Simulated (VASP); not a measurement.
# Si2HC2 in VASP: a series of runs

The runs below take Si2HC2 through single point, with PBE+D3(BJ).

Everything below comes from runs of VASP 6.6.1. Logs are shortened: lines on timing, memory, paths and dates and some standing lists are left out, and cuts for length are marked.

## (1) Starting point

The cell holds a slab with vacuum, 10 atoms: a = 6.182 Å, b = 6.182 Å, c = 18.000 Å, α = 90.00°, β = 90.00°, γ = 120.00°.

The cell was built by a generator and needn't be a form met in nature.

## (2) Single point, PBE+D3(BJ)

INCAR

```
PREC = Accurate ; ENCUT = 520
EDIFF = 1E-7 ; ISMEAR = 0
SIGMA = 0.05 ; LREAL = False
LASPH = True ; NELM = 100
ALGO = Fast ; ISIF = 2
LWAVE = False ; LCHARG = False
LDIPOL = True ; IDIPOL = 3
DIPOL = 0.5 0.5 0.231 ; GGA = PE
IVDW = 12 ; NBANDS = 28
```

KPOINTS

```
regular mesh
0
Gamma
  6 6 1
```

POSCAR

```
Si2HC2
1.0
    6.1824279993     -0.0000000001      0.0000000000
   -3.0912139996      5.3541397045      0.0000000000
    0.0000000000      0.0000000000     18.0000000000
C Si H
4 4 2
Direct
    0.1666666667      0.3333333333      0.2222222222
    0.1666666667      0.8333333333      0.2222222222
    0.6666666667      0.3333333333      0.2222222222
    0.6666666667      0.8333333333      0.2222222222
    0.3333333333      0.1666666667      0.2222222222
    0.3333333333      0.6666666667      0.2222222222
    0.8333333333      0.1666666667      0.2222222222
    0.8333333333      0.6666666667      0.2222222222
    0.4474316563      0.5000000000      0.2650000000
    0.5525683437      0.5000000000      0.2650000000
```

Potentials or basis: VASP PAW PBE potentials, release 64 (C, Si, H).

Started as:

```bash
cat potpaw_PBE.64/C/POTCAR potpaw_PBE.64/Si/POTCAR potpaw_PBE.64/H/POTCAR > POTCAR
mpirun -np 1 vasp_std > vasp.out
```

OUTCAR:

```text
PREC = Accurate
   ENCUT = 520
   EDIFF = 1E-7
   ISMEAR = 0
   LREAL = False
   LASPH = True
   NELM = 100
   ISIF = 2
   GGA = PE
   IVDW = 12
 IVDW          = 12

 ion  position               nearest neighbor table
   1  0.167  0.333  0.222-   5 1.78   7 1.78   6 1.78
   2  0.167  0.833  0.222-   6 1.78   8 1.78   5 1.78
   3  0.667  0.333  0.222-   7 1.78   5 1.78   8 1.78
   4  0.667  0.833  0.222-   8 1.78   6 1.78   7 1.78
   5  0.333  0.167  0.222-   1 1.78   3 1.78   2 1.78   9 1.97  10 1.97   8 3.09   8 3.09   7 3.09
                             7 3.09   6 3.09   6 3.09
   6  0.333  0.667  0.222-   9 1.70   2 1.78   4 1.78   1 1.78   7 3.09   7 3.09   8 3.09   8 3.09
                             5 3.09   5 3.09
   7  0.833  0.167  0.222-   3 1.78   1 1.78   4 1.78   6 3.09   6 3.09   5 3.09   5 3.09   8 3.09
                             8 3.09
   8  0.833  0.667  0.222-  10 1.70   4 1.78   2 1.78   3 1.78   5 3.09   5 3.09   6 3.09   6 3.09
                             7 3.09   7 3.09
   9  0.447  0.500  0.265-  10 0.65   6 1.70   5 1.97
  10  0.553  0.500  0.265-   9 0.65   8 1.70   5 1.97

  LATTYP: Found a hexagonal cell.
 ALAT       =     6.1824279993
 C/A-ratio  =     2.9114774975

  Lattice vectors:

 A1 = (   6.1824279993,  -0.0000000001,   0.0000000000)
 A2 = (  -3.0912139996,   5.3541397045,   0.0000000000)
 A3 = (   0.0000000000,   0.0000000000,  18.0000000000)

Analysis of symmetry for initial positions (statically):
=====================================================================
 Subroutine PRICEL returns:
 Original cell was already a primitive cell.

 Routine SETGRP: Setting up the symmetry group for a
 hexagonal supercell.

 Subroutine GETGRP returns: Found  2 space group operations
 (whereof  1 operations were pure point group operations)
 out of a pool of 24 trial point group operations.

The static configuration has the point symmetry C_1 .
 The point group associated with its full space group is C_1h.

Analysis of symmetry for dynamics (positions and initial velocities):
=====================================================================
 Subroutine PRICEL returns:
 Original cell was already a primitive cell.

 Routine SETGRP: Setting up the symmetry group for a
 hexagonal supercell.

 Subroutine GETGRP returns: Found  2 space group operations
 (whereof  1 operations were pure point group operations)
 out of a pool of 24 trial point group operations.

The dynamic configuration has the point symmetry C_1 .
 The point group associated with its full space group is C_1h.

 Subroutine INISYM returns: Found  2 space group operations
 (whereof  1 operations are pure point group operations),
 and found     1 'primitive' translations

----------------------------------------------------------------------------------------

                                     Primitive cell

  volume of cell :     595.8285

  direct lattice vectors                    reciprocal lattice vectors
     6.182427999 -0.000000000  0.000000000     0.161748750  0.093385684  0.000000000
    -3.091214000  5.354139704  0.000000000     0.000000000  0.186771369  0.000000000
     0.000000000  0.000000000 18.000000000     0.000000000  0.000000000  0.055555556

  length of vectors
     6.182427999  6.182427999 18.000000000     0.186771369  0.186771369  0.055555556

  position of ions in fractional coordinates (direct lattice)
     0.166666667  0.333333333  0.222222222
     0.166666667  0.833333333  0.222222222
     0.666666667  0.333333333  0.222222222
     0.666666667  0.833333333  0.222222222
     0.333333333  0.166666667  0.222222222
     0.333333333  0.666666667  0.222222222
     0.833333333  0.166666667  0.222222222
     0.833333333  0.666666667  0.222222222
     0.447431656  0.500000000  0.265000000
     0.552568344  0.500000000  0.265000000

  ion indices of the primitive-cell ions
   primitive index   ion index
                 1           1
                 2           2
                 3           3
                 4           4
                 5           5
                 6           6
                 7           7
                 8           8
                 9           9
                10          10

----------------------------------------------------------------------------------------

 KPOINTS: regular mesh

Automatic generation of k-mesh.
 Grid dimensions read from file:
 generate k-points for:    6    6    1

 Generating k-lattice:

  Cartesian coordinates                     Fractional coordinates (reciprocal lattice)
     0.026958125  0.015564281  0.000000000     0.166666667 -0.000000000  0.000000000
     0.000000000  0.031128561  0.000000000    -0.000000000  0.166666667  0.000000000
     0.000000000  0.000000000  0.055555556     0.000000000  0.000000000  1.000000000

  Length of vectors
     0.031128561  0.031128561  0.055555556

  Shift w.r.t. Gamma in fractional coordinates (k-lattice)
     0.000000000  0.000000000  0.000000000

 Subroutine IBZKPT returns following result:
 ===========================================

 Found     13 irreducible k-points:

 Following reciprocal coordinates:
            Coordinates               Weight
  0.000000  0.000000  0.000000      1.000000
  0.166667 -0.000000  0.000000      4.000000
  0.000000  0.166667  0.000000      2.000000
  0.333333  0.000000  0.000000      4.000000
  0.000000  0.333333  0.000000      2.000000
  0.500000 -0.000000  0.000000      2.000000
  0.000000  0.500000  0.000000      1.000000
  0.166667  0.166667  0.000000      4.000000
 -0.333333  0.166667  0.000000      2.000000
  0.333333  0.166667  0.000000      4.000000
 -0.166667  0.500000  0.000000      4.000000
  0.500000  0.333333  0.000000      4.000000
  0.333333  0.333333  0.000000      2.000000
   k-points           NKPTS =     13   k-points in BZ     NKDIM =     13   number of bands    NBANDS=     28
   number of dos      NEDOS =    301   number of ions     NIONS =     10
   total plane-waves  NPLWV = 322560
   dimension x,y,z NGX =    48 NGY =   48 NGZ =  140
   dimension x,y,z NGXF=    96 NGYF=   96 NGZF=  280
   ions per type =               4   4   2
   NGX,Y,Z   is equivalent  to a cutoff of  12.91, 12.91, 12.93 a.u.
   NGXF,Y,Z  is equivalent  to a cutoff of  25.81, 25.81, 25.86 a.u.
 SYSTEM =  unknown system
   PREC   = accura    normal or accurate (medium, high low for compatibility)
   ISTART =      0    job   : 0-new  1-cont  2-samecut
   ICHARG =      2    charge: 1-file 2-atom 10-const
   ISPIN  =      1    spin polarized calculation?
   LNONCOLLINEAR =      F non collinear calculations
   LSORBIT =      F    spin-orbit coupling
   LASPH  =      T    aspherical Exc in radial PAW
   ENCUT  =  520.0 eV  38.22 Ry    6.18 a.u.  11.50 11.50 33.47*2*pi/ulx,y,z
   NELM   =    100;   NELMIN=  2; NELMDL= -5     # of ELM steps
   EDIFF  = 0.1E-06   stopping-criterion for ELM
   LREAL  =      F    real-space projection
   EDIFFG = 0.1E-05   stopping-criterion for IOM
   NSW    =      0    number of steps for IOM
   IBRION =     -1    ionic relax: 0-MD 1-quasi-New 2-CG
   NFREE  =      0    steps in history (QN), initial steepest desc. (CG)
   ISIF   =      2    stress and relaxation
   ISYM   =      2    0-nonsym 1-usesym 2-fastsym
   POTIM  = 0.5000    time-step for ionic-motion
   TEBEG  =    0.0;   TEEND  =   0.0 temperature during run
   PSTRESS=    0.0 pullay stress
   NELECT =      34.0000    total number of electrons
   NUPDOWN=      -1.0000    fix difference up-down
   EMIN   =  10.00;   EMAX   =-10.00  energy-range for DOS
   EFERMI =   0.00;   METHOD = LEGACY
   ISMEAR =     0;   SIGMA  =   0.05  broadening in eV -4-tet -1-fermi 0-gaus
   EFERMI_NEDOS =   21; number of points for ismear=-14 and -15
   IALGO  =     68    algorithm
   IMIX   =      4    mixing-type and parameters
     AMIX     =   0.40;   BMIX     =  1.00
     AMIX_MAG =   1.60;   BMIX_MAG =  1.00
  volume/ion in A,a.u.               =      59.58       402.08
  Fermi-wavevector in a.u.,A,eV,Ry     =   0.630271  1.191040  5.404801  0.397242
  Thomas-Fermi vector in A             =   1.692847
   LORBIT       =      0    0 simple, 1 ext, 2 COOP (PROOUT), +10 PAW based schemes
   GGA     = PE    functional components
   LHFCALC =     F    Hartree Fock is set to
   AEXX    =    0.0000 exact exchange contribution
   IVDW    =    12    specifies the selected vdW correction
   LEPSILON=     F    determine dielectric tensor
   LRPA    =     F    only Hartree local field effects (RPA)
 non-spin polarized calculation
 RMM-DIIS sequential band-by-band and
 Gauss-broadening in eV      SIGMA  =   0.05
  energy-cutoff  :      520.00
  volume of cell :      595.83
 maximum number of plane-waves:     16135
 NGX is ok and might be reduce to    48
   NGX = 23   NGY = 23   NGZ = 67

 dipolmoment           0.000000      0.000000      0.003875 electrons x Angstroem

 number of electron      34.0000002 magnetization

 dipolmoment           0.000000      0.000000     -0.043440 electrons x Angstroem

 Free energy of the ion-electron system (eV)
  ---------------------------------------------------
  ext. energy  EPLUGINS =         0.00000000
  ---------------------------------------------------
  free energy    TOTEN  =       -58.46824045 eV

  energy without entropy =      -58.46824045  energy(sigma->0) =      -58.46824045

 E-fermi :  -2.4961     XC(G=0):  -2.4669

 val. band max:       -2.7400619123   @ k =   0.3333   0.3333   0.0000
 cond. band min:      -0.7982813190   @ k =   0.3333   0.3333   0.0000
 fundamental gap:      1.9417805933
 Fermi energy:        -2.4960775704

 k-point     1 :       0.0000    0.0000    0.0000
  band No.  band energies     occupation
      1     -17.7708      2.00000
      2     -14.3787      2.00000
      3     -14.2084      2.00000
      4     -13.9614      2.00000
      5     -13.0538      2.00000
      6     -11.0777      2.00000
[... 20 lines left out ...]
     27       3.5670      0.00000
[... 350 lines left out ...]
      6     -10.5879      2.00000
[... 20 lines left out ...]
     27       3.4018      0.00000
     28       4.0181      0.00000

------------------------ aborting loop because EDIFF is reached ----------------------------------------

 vacuum level on the upper side and lower side of the slab       (xc-potential included)        -0.187         0.032

 Edisp (eV)   -1.12246

 E8    (eV) :    -0.4288

  FORCE on cell =-STRESS in cart. coord.  units (eV):
  Direction    XX          YY          ZZ          XY          YZ          ZX
  --------------------------------------------------------------------------------------
  -------------------------------------------------------------------------------------
  Total      12.45307    10.27363     3.80943    -0.00000    -0.76222    -0.00000
  in kB      33.48618    27.62569    10.24352    -0.00000    -2.04961    -0.00000
  external pressure =       23.79 kB  Pullay stress =        0.00 kB

 VOLUME and BASIS-vectors are now :
 -----------------------------------------------------------------------------
  energy-cutoff  :      520.00
  volume of cell :      595.83
      direct lattice vectors                 reciprocal lattice vectors
     6.182427999 -0.000000000  0.000000000     0.161748750  0.093385684  0.000000000
    -3.091214000  5.354139704  0.000000000     0.000000000  0.186771369  0.000000000
     0.000000000  0.000000000 18.000000000     0.000000000  0.000000000  0.055555556

 POSITION                                       TOTAL-FORCE (eV/Angst)
 -----------------------------------------------------------------------------------
      0.00000      1.78471      4.00000        -1.332320     -0.783731     -0.715066
     -1.54561      4.46178      4.00000         0.000000      0.000835     -0.197281
      3.09121      1.78471      4.00000         1.332320     -0.783731     -0.715066
      1.54561      4.46178      4.00000         0.000000      1.878361     -0.791003
      1.54561      0.89236      4.00000        -0.000000     -1.182899     -0.397520
     -0.00000      3.56943      4.00000        -1.190607      1.037069     -0.704643
      4.63682      0.89236      4.00000        -0.000000     -0.213025     -0.807854
      3.09121      3.56943      4.00000         1.190607      1.037069     -0.704643
      1.22061      2.67707      4.77000        -4.001754     -0.494973      2.516537
      1.87061      2.67707      4.77000         4.001754     -0.494973      2.516537
 -----------------------------------------------------------------------------------
    total drift:                               -0.000001     -0.000001      0.000132

  FREE ENERGIE OF THE ION-ELECTRON SYSTEM (eV)
  ---------------------------------------------------
  free  energy   TOTEN  =       -59.5906964511 eV

  energy  without entropy=      -59.5906964511  energy(sigma->0) =      -59.59069645

 vacuum level on the upper side and lower side of the slab         1.748         1.958
```

It took 13 min on 1 thread of Intel Xeon Platinum 8259CL at 2.50GHz (Skylake/Cascade Lake), shared host; peak memory 0.79 GiB.

Results:

| Quantity | Value |
| --- | --- |
| Free energy | -59.5907 eV |
| Largest force | 4.753 eV/Å |
| Band gap on the k mesh | 1.94 eV, direct |
| Dispersion energy per atom | -0.112 eV |

Forces on the atoms (eV/Å):
```
C   -1.332 -0.784 -0.715
C    0.000  0.001 -0.197
C    1.332 -0.784 -0.715
C    0.000  1.878 -0.791
Si   0.000 -1.183 -0.398
Si  -1.191  1.037 -0.705
Si   0.000 -0.213 -0.808
Si   1.191  1.037 -0.705
H   -4.002 -0.495  2.517
H    4.002 -0.495  2.517
```

Levels at points of the mesh, in eV from the valence-band top:
| k point | band 13 | band 14 | band 15 | band 16 | band 17 | band 18 | band 19 | band 20 | band 21 | band 22 |
| --- | --- | --- | --- | --- | --- | --- | --- | --- | --- | --- |
| (0.00, 0.00, 0.00) | -1.80 | -1.79 | -1.43 | -1.21 | -0.89 | 1.99 | 2.04 | 2.38 | 2.58 | 3.32 |
| (0.50, 0.00, 0.00) | -2.80 | -2.62 | -1.75 | -1.45 | -0.08 | 2.76 | 2.92 | 3.54 | 3.75 | 4.77 |
| (0.00, 0.50, 0.00) | -2.96 | -2.57 | -1.68 | -1.60 | -0.02 | 2.88 | 2.96 | 3.57 | 3.81 | 4.88 |

[end of part 1 of 3]
